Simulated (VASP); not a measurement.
Crystal: MgSnSb2.

```xyz
4
Lattice="4.4032 0.0000 0.0000 -2.2016 3.8133 0.0000 0.0000 0.0000 7.1587" Properties=species:S:1:pos:R:3 pbc="T T T"
Mg    0.0000    2.5422   -0.2206
Sn    2.2016    1.2711    3.7596
Sb    0.0000    2.5422    2.5499
Sb    2.2016    1.2711    6.4388
```

The cell was built by a generator and needn't be a form met in nature.

The cell isn't the ideal one: hydrostatic strain -4.9%.

Base run:

| Quantity | Value |
| --- | --- |
| Program | VASP 6.6.1 |
| Functional | r2SCAN |
| Potentials or basis | VASP PAW PBE potentials, release 64 (Mg, Sn_d, Sb) |
| Cutoff | 520 eV |
| k mesh | 6 × 6 × 4 |
| Occupations | fermi-dirac, width 0.02 eV |
| Spin | no spin polarisation |

Its results: band gap on the k mesh none (metal or under the smearing width); pressure 7.8 GPa; largest force 0.041 eV/Å.

Problem. The run is repeated on the same cell with these changes: functional from r2SCAN to PBE. What comes out?

Solution. Band gap on the k mesh none (metal or under the smearing width); pressure 8.9 GPa; largest force 0.238 eV/Å.

Caveats: the PAW data sets were made with another functional, which shifts forces and pressure a little (some runs).

Wall times with 4 atoms in the input: PBE single point, 50 s; r2SCAN single point, 3.1 min. They ran on one MPI rank of Intel Xeon Platinum 8375C (Ice Lake). Launch command: `mpirun -np 1 vasp_std > vasp.out`. This isn't a like-for-like benchmark. The hosts were shared, so the times are rough.
